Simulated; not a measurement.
**HfGeTe: reading a single point**

```yaml
crystal:
  lattice:
    - [3.79486, 0.00000, 0.00000]
    - [0.00000, 3.79486, 0.00000]
    - [0.00000, 0.00000, 8.43303]
  atoms:
    - { symbol: Te, position: [0.00000, 0.50000, 0.61800] }
    - { symbol: Te, position: [0.50000, 0.00000, 0.38200] }
    - { symbol: Ge, position: [0.00000, 0.00000, 0.00000] }
    - { symbol: Ge, position: [0.50000, 0.50000, 0.00000] }
    - { symbol: Hf, position: [0.00000, 0.50000, 0.26700] }
    - { symbol: Hf, position: [0.50000, 0.00000, 0.73300] }
```

Single point with PBE, no spin polarisation. Cutoff 420 eV, PAW datasets, 9×9×4 Γ-centred k mesh, fermi-dirac filling (width 0.1 eV).

Task: Which atom feels the largest force, and which way?

Result: The largest is on Hf5 (and as large on other atoms): 2.33 eV/Å, components (0.00, 0.00, -2.33). It makes 110° with the line to a nearest neighbour, Te2 at 2.85 Å.

Task: Describe some of the short contacts.

Result: Ge–Ge at 2.68 Å: least valence density 0.31 e/Å³ and ELF 0.52 there. Te–Hf at 2.85 Å: least valence density 0.33 e/Å³ and ELF 0.27 there. Ge–Hf at 2.94 Å: least valence density 0.25 e/Å³ and ELF 0.32 there. Both are smooth PAW fields, read partly inside the augmentation spheres.

Task: What does the stress say?

Result: The pressure is 7.8 GPa (compression positive), so with the atoms held at these fractions the cell would first expand; the forces are large, so a full relaxation may end otherwise. The principal stresses 3.7, 9.8, 9.8 GPa differ, so its shape would change too.

Task: Is it stable against the elements?

Result: -0.56 eV an atom against the elements' usual phases (free molecules for gases, crystals otherwise, with no correction for O₂ or N₂), so it is bound against them; other compounds may still compete. Relaxing would lower it.

Task: How is the charge shared?

Result: Bader charges in e: Hf +1.47, Ge -0.56, Te -0.90. In the mean Hf gives up most and Te takes most.

Task: What happens at the Fermi level?

Result: It is a metal, with about 0.97 states/eV a cell as the mean within 0.25 eV of the Fermi level, mostly Hf d (55 %) and Ge p (20 %).

Origin: a known structure type with other elements, at an estimated volume, so it need not be a known compound. Caveats: atoms or cell far from equilibrium.

The run behind this (6 atoms in its input) needed 90 s of wall time on one thread (processor not recorded). The program was a development build.
